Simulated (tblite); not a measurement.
# ZnHgTe2 at GFN1-xTB (tblite): moving one setting at a time

Which settings matter? One reference run, then one change at a time; some changes are unwise on purpose.

Method: GFN1-xTB (tblite), atoms fixed, no spin polarisation, in tblite 0.8.0.

## (1) The starting structure

It takes space group R3m (No. 160, trigonal). The conventional cell has a = 4.480 Å, b = 4.480 Å, c = 22.034 Å, α = 90.00°, β = 90.00°, γ = 120.00°. Around Zn (site symmetry 3m) lie 4 Te at 2.64 to 2.71 Å. Hg (site symmetry 3m) is surrounded by 4 Te at 2.81 to 2.82 Å. Te (site symmetry 3m) has 3 Zn at 2.71 Å and 1 Hg at 2.82 Å as nearest neighbours. Around Te (site symmetry 3m) lie 1 Zn at 2.64 Å and 3 Hg at 2.81 Å.

Structure file:

```cif
data_structure
_symmetry_space_group_name_H-M 'R3m:H'
_symmetry_Int_Tables_number 160
_cell_length_a 4.4803
_cell_length_b 4.4803
_cell_length_c 22.0344
_cell_angle_alpha 90.000
_cell_angle_beta 90.000
_cell_angle_gamma 120.000
_cell_volume 383.05
loop_
_atom_site_label
_atom_site_type_symbol
_atom_site_symmetry_multiplicity
_atom_site_Wyckoff_symbol
_atom_site_fract_x
_atom_site_fract_y
_atom_site_fract_z
_atom_site_occupancy
Zn1 Zn 3 a 0.66667 0.33333 0.33244 1
Hg1 Hg 3 a 0.33333 0.66667 0.16867 1
Te1 Te 3 a 0.33333 0.66667 0.29652 1
Te2 Te 3 a 0.00000 0.00000 0.11903 1
```

The structure type (ordered alloy on zincblende lattice) is imposed and need not be the compound's stable one.

## (2) The reference run

The input, run.py:

```python
import json
from ase import Atoms
from ase.build import make_supercell
from ase.units import Bohr, GPa, Hartree
from tblite.interface import Calculator

atoms = Atoms(['Zn', 'Hg', 'Te', 'Te'],
              cell=[[2.24016991, 1.2933627, 7.3448154], [-2.24016991, 1.2933627, 7.3448154], [0.0, -2.5867254, 7.3448154]],
              scaled_positions=[[1.000891071, 0.000891071, 0.000891071], [0.497997963, 0.497997963, 0.497997963], [0.370143425, 0.370143425, 0.370143425], [0.880967542, 0.880967542, 0.880967542]],
              pbc=True)
cluster = make_supercell(atoms, [[0, 3, -3], [3, -3, 0], [-1, -1, -1]])
calc = Calculator('GFN1-xTB', cluster.numbers, cluster.positions / Bohr, lattice=cluster.cell[:] / Bohr, periodic=cluster.pbc)
calc.set('temperature', 0.02 / Hartree)
calc.set('max-iter', 150)
res = calc.singlepoint()
levels = res.get('orbital-energies') * Hartree
nv = round(res.get('orbital-occupations').sum() / 2)
cells = len(cluster) // len(atoms)
out = {'energy_per_cell': res.get('energy') * Hartree / cells, 'homo': levels[nv - 1], 'lumo': levels[nv],
       'stress': (-res.get('virial') * Hartree / cluster.get_volume() / GPa).tolist(), 'charges': res.get('charges')[:len(atoms)].tolist(), 'electrons': 2 * nv / cells}
json.dump(out, open('results.json', 'w'))
for key, value in out.items():
    print(key, value)
```

On the command line:

```sh
$ python run.py
```

What it wrote:

```text
------------------------------------------------------------
  cycle        total energy    energy error   density error
------------------------------------------------------------
      1     -256.8688006970  -2.5631764E+02   5.8291365E-01
      2     -257.1288139262  -2.6001323E-01   3.2891857E-01
      3     -257.1473137769  -1.8499851E-02   4.1984885E-02
      4     -257.1485686737  -1.2548968E-03   8.7761933E-03
      5     -257.1486448629  -7.6189175E-05   3.3849416E-03
      6     -257.1486567769  -1.1914074E-05   3.9854944E-04
      7     -257.1486591784  -2.4014640E-06   1.7831681E-05
      8     -257.1486591860  -7.6339006E-09   4.9111704E-06
------------------------------------------------------------

 total:                                   6.921 sec
energy_per_cell -259.1619048429578
homo -7.871349695004154
lumo -6.844970296918965
stress [[0.3653142565202236, -0.00013372132019137526, 2.2923584341911436e-06], [-0.00013372132019152068, 0.36516014850801426, -8.022934724094498e-06], [2.292358434204027e-06, -8.022934723999767e-06, 0.7676819187215721]]
charges [0.28972397335665223, -0.02339418311097896, -0.14961500341691963, -0.11666573705966857]
electrons 16.0
```

It took 7.9 s on 1 thread of Arm Neoverse N1, shared host; peak memory 0.16 GiB.

Gap 1.03 eV; pressure 0.5 GPa. The 108 atoms of the cluster fold only a few k-points onto the zone centre, so gap and energy may not be converged in the cluster's size.

## (3) Change: mixer-damping = 0.7

run.py: that of step 2 with these lines changed.

```diff
@@ -14,2 +14,3 @@
 calc.set('max-iter', 150)
+calc.set('mixer-damping', 0.7)
 res = calc.singlepoint()
```

On the command line:

```sh
$ python run.py
```

What it wrote:

```text
------------------------------------------------------------
  cycle        total energy    energy error   density error
------------------------------------------------------------
      1     -256.8688006970  -2.5631764E+02   5.8291365E-01
      2     -257.0481092247  -1.7930853E-01   1.6916429E-01
      3     -256.9985019107   4.9607314E-02   9.9306744E-02
      4     -257.1440875554  -1.4558564E-01   1.5930702E-02
      5     -257.1485665164  -4.4789610E-03   2.9983510E-03
      6     -257.1485716056  -5.0892330E-06   1.7842074E-03
      7     -257.1486584580  -8.6852333E-05   1.9552699E-04
      8     -257.1486590231  -5.6516495E-07   3.0628570E-05
      9     -257.1486591902  -1.6702148E-07   1.2454485E-06
------------------------------------------------------------

 total:                                   7.142 sec
energy_per_cell -259.1619048471035
homo -7.871351302978142
lumo -6.844981280547197
stress [[0.36532436660609113, -0.00013372308698782843, 2.292441286278042e-06], [-0.00013372308698759652, 0.36517025657392876, -8.022795782416162e-06], [2.292441286255825e-06, -8.022795782387245e-06, 0.7676895454783375]]
charges [0.2897174214320726, -0.023394305587876363, -0.14962598076942338, -0.11666050218389637]
electrons 16.0
```

Run time: 8.1 s. Hardware: 1 thread of Arm Neoverse N1, shared host; peak memory 0.16 GiB.

Against the reference run the gap moves by 0.00 eV and the energy by 0.0 meV/atom.

## (4) Change: temperature = 0.3

run.py: that of step 3 with these lines changed.

```diff
@@ -12,5 +12,4 @@
 calc = Calculator('GFN1-xTB', cluster.numbers, cluster.positions / Bohr, lattice=cluster.cell[:] / Bohr, periodic=cluster.pbc)
-calc.set('temperature', 0.02 / Hartree)
+calc.set('temperature', 0.3 / Hartree)
 calc.set('max-iter', 150)
-calc.set('mixer-damping', 0.7)
 res = calc.singlepoint()
```

On the command line:

```sh
$ python run.py
```

What it wrote:

```text
------------------------------------------------------------
  cycle        total energy    energy error   density error
------------------------------------------------------------
      1     -256.8968360931  -2.5634567E+02   5.7942799E-01
      2     -257.1518151822  -2.5497909E-01   3.2458262E-01
      3     -257.1699452064  -1.8130024E-02   4.4381413E-02
      4     -257.1716128141  -1.6676076E-03   8.8772118E-03
      5     -257.1717692953  -1.5648124E-04   4.2257789E-03
      6     -257.1717893385  -2.0043233E-05   6.3119839E-04
      7     -257.1717938519  -4.5133401E-06   1.1241869E-04
      8     -257.1717955003  -1.6484016E-06   3.6866787E-05
      9     -257.1717955276  -2.7301382E-08   6.5459201E-06
------------------------------------------------------------

 total:                                   7.218 sec
energy_per_cell -259.1852223215116
homo -7.87755747042239
lumo -6.805177910270396
stress [[0.6944549269236274, -0.00013638317074774717, 2.3503083122197253e-06], [-0.00013638317074820416, 0.6942977347180544, -7.882668664223909e-06], [2.3503083123993373e-06, -7.882668664212542e-06, 1.1628905523246955]]
charges [0.2802796208793982, -0.0251321920539036, -0.1429664703775358, -0.11214449235908339]
electrons 16.0
```

Run time: 8.2 s. Hardware: 1 thread of Arm Neoverse N1, shared host; peak memory 0.16 GiB.

Against the reference run the gap moves by +0.05 eV and the energy by -5.8 meV/atom. At a high electronic temperature the free energy holds a large −TS term.

## (5) Change: method = IPEA1-xTB

run.py: that of step 4 with these lines changed.

```diff
@@ -11,4 +11,4 @@
 cluster = make_supercell(atoms, [[0, 3, -3], [3, -3, 0], [-1, -1, -1]])
-calc = Calculator('GFN1-xTB', cluster.numbers, cluster.positions / Bohr, lattice=cluster.cell[:] / Bohr, periodic=cluster.pbc)
-calc.set('temperature', 0.3 / Hartree)
+calc = Calculator('IPEA1-xTB', cluster.numbers, cluster.positions / Bohr, lattice=cluster.cell[:] / Bohr, periodic=cluster.pbc)
+calc.set('temperature', 0.02 / Hartree)
 calc.set('max-iter', 150)
```

On the command line:

```sh
$ python run.py
```

What it wrote:

```text
------------------------------------------------------------
  cycle        total energy    energy error   density error
------------------------------------------------------------
      1     -249.6626078040  -2.4931257E+02   7.1518431E-01
      2     -251.2250176151  -1.5624098E+00   4.0089122E-01
      3     -251.2515282892  -2.6510674E-02   1.7100353E-01
      4     -251.4066224520  -1.5509416E-01   1.7470820E-02
      5     -251.4110212062  -4.3987542E-03   4.2756330E-03
      6     -251.4110251465  -3.9402793E-06   1.0501424E-03
      7     -251.4110344651  -9.3185849E-06   2.8314887E-04
      8     -251.4110361420  -1.6769038E-06   1.1982443E-05
      9     -251.4110361449  -2.9567104E-09   1.1242179E-06
------------------------------------------------------------

 total:                                   5.571 sec
energy_per_cell -253.37936130835533
homo -13.988172300181958
lumo -10.892815212952513
stress [[-1.9087998774463184, -4.875987582286659e-15, 4.427942356025497e-16], [-4.919102964865882e-15, -1.9087998342542278, 8.959605789055336e-09], [2.6286680504778594e-16, 8.959605897659483e-09, -1.7262796488697658]]
charges [0.11748554136100609, -0.055516513625212593, -0.02201357541820948, -0.039955452317587764]
electrons 16.0
```

It took 6.5 s on 1 thread of Arm Neoverse N1, shared host; peak memory 0.16 GiB.

Totals of another method or basis aren't compared here.

## (6) Change: charge = -2.0

run.py: that of step 5 with these lines changed.

```diff
@@ -11,3 +11,3 @@
 cluster = make_supercell(atoms, [[0, 3, -3], [3, -3, 0], [-1, -1, -1]])
-calc = Calculator('IPEA1-xTB', cluster.numbers, cluster.positions / Bohr, lattice=cluster.cell[:] / Bohr, periodic=cluster.pbc)
+calc = Calculator('GFN1-xTB', cluster.numbers, cluster.positions / Bohr, lattice=cluster.cell[:] / Bohr, charge=-2.0, periodic=cluster.pbc)
 calc.set('temperature', 0.02 / Hartree)
```

On the command line:

```sh
$ python run.py
```

What it wrote:

```text
------------------------------------------------------------
  cycle        total energy    energy error   density error
------------------------------------------------------------
      1     -257.3099838689  -2.5675882E+02   5.7584555E-01
      2     -257.5795583258  -2.6957446E-01   3.2395947E-01
      3     -257.5975480868  -1.7989761E-02   4.3072923E-02
      4     -257.5990439822  -1.4958954E-03   8.3929489E-03
      5     -257.5991231802  -7.9197971E-05   3.2232419E-03
      6     -257.5991309350  -7.7548328E-06   3.6331052E-04
      7     -257.5991328276  -1.8925873E-06   1.6396338E-05
      8     -257.5991328598  -3.2217997E-08   8.0811319E-06
------------------------------------------------------------

 total:                                   6.931 sec
energy_per_cell -259.61590532560973
homo -5.413674005544754
lumo -3.706173612266115
stress [[1.4431101643408821, -0.00016204627835764377, 2.580351960844982e-06], [-0.00016204627835777596, 1.4429233343067245, -8.322266867269227e-06], [2.5803519609631867e-06, -8.32226686720956e-06, 1.9590681630271591]]
charges [0.27096303758733775, -0.028883177950028815, -0.1757831511753373, -0.14030869325962547]
electrons 16.074074074074073
```

Wall time 8 s (1 thread of Arm Neoverse N1, shared host); peak memory 0.16 GiB.

A charged periodic cell is another system, so nothing is compared.

## (7) Change: cluster = 1x1x1

run.py: that of step 6 with these lines changed.

```diff
@@ -10,4 +10,4 @@
               pbc=True)
-cluster = make_supercell(atoms, [[0, 3, -3], [3, -3, 0], [-1, -1, -1]])
-calc = Calculator('GFN1-xTB', cluster.numbers, cluster.positions / Bohr, lattice=cluster.cell[:] / Bohr, charge=-2.0, periodic=cluster.pbc)
+cluster = make_supercell(atoms, [[0, 1, -1], [1, -1, 0], [-1, -1, -1]])
+calc = Calculator('GFN1-xTB', cluster.numbers, cluster.positions / Bohr, lattice=cluster.cell[:] / Bohr, periodic=cluster.pbc)
 calc.set('temperature', 0.02 / Hartree)
```

On the command line:

```sh
$ python run.py
```

What it wrote:

```text
------------------------------------------------------------
  cycle        total energy    energy error   density error
------------------------------------------------------------
      1     -26.81243146003  -2.6751191E+01   7.6150613E-01
      2     -27.25019892393  -4.3776746E-01   1.7944092E-01
      3     -27.27701188851  -2.6812965E-02   9.7027469E-02
      4     -26.84668241142   4.3032948E-01   1.6054897E-01
      5     -26.50628314747   3.4039926E-01   2.0358091E-01
      6     -27.22853782371  -7.2225468E-01   8.9098859E-02
      7     -26.59489671552   6.3364111E-01   1.9762714E-01
      8     -26.95817480697  -3.6327809E-01   1.4155022E-01
      9     -27.01412624151  -5.5951435E-02   1.2532041E-01
     10     -27.23522558511  -2.2109934E-01   4.5879547E-02
     11     -27.23142380833   3.8017768E-03   5.3260525E-02
     12     -27.24986922187  -1.8445414E-02   4.0643132E-02
     13     -27.27155227104  -2.1683049E-02   2.0696750E-02
     14     -27.27349840335  -1.9461323E-03   1.6074481E-02
     15     -27.27473836516  -1.2399618E-03   1.4767273E-02
     16     -27.27569290038  -9.5453522E-04   1.1976568E-02
     17     -27.27777888284  -2.0859825E-03   3.9963997E-03
     18     -27.27792189727  -1.4301443E-04   2.6281960E-03
     19     -27.27800585652  -8.3959257E-05   1.0061115E-03
     20     -27.27802165581  -1.5799285E-05   8.6886324E-05
     21     -27.27802171865  -6.2840435E-08   5.6401016E-05
     22     -27.27802174572  -2.7065738E-08   2.8106245E-05
     23     -27.27802175385  -8.1324636E-09   9.6660129E-06
------------------------------------------------------------

 total:                                   0.484 sec
energy_per_cell -247.42425997502207
homo -8.51975971869222
lumo -8.519759717836626
stress [[31.504132870657898, 3.7286796703839866e-07, -4.104405815975192e-07], [3.728679665344185e-07, 31.50413346420281, -1.5483667714108285e-06], [-4.104405815520788e-07, -1.5483667717180998e-06, 14.790906575217019]]
charges [0.4365920763688933, 0.22953460642897439, -0.34261436850114757, -0.3234711151152869]
electrons 16.0
```

Wall time 1.4 s (1 thread of Arm Neoverse N1, shared host); peak memory 0.096 GiB.

Against the reference run the gap moves by -1.03 eV and the energy by +2934.4 meV/atom. One cell at the zone centre alone can't describe the crystal.

## (8) Results

| change | ends | gap (eV) | energy (meV/atom) | pressure (GPa) | time |
| --- | --- | --- | --- | --- | --- |
| none | converged | 1.03 | 0 | 0.5 | 7.9 s |
| mixer-damping = 0.7 | converged | 0.00 | 0.0 | 0.0 | 8.1 s |
| temperature = 0.3 | converged | +0.05 | -5.8 | +0.4 | 8.2 s |
| method = IPEA1-xTB | converged | +2.07 | – | -2.3 | 6.5 s |
| charge = -2.0 | converged | – | – | – | 8 s |
| cluster = 1x1x1 | converged | -1.03 | +2934.4 | +25.4 | 1.4 s |

The first row holds values, the others changes from it. Keys are the program's: temperature in eV (tblite) or K (CP2K), cutoffs in Ry, CUTOFP in Å. Among the numerical settings, cluster = 1x1x1 moves the energy most (+2934.4 meV/atom). The changed runs test settings; they are no properties of the crystal.
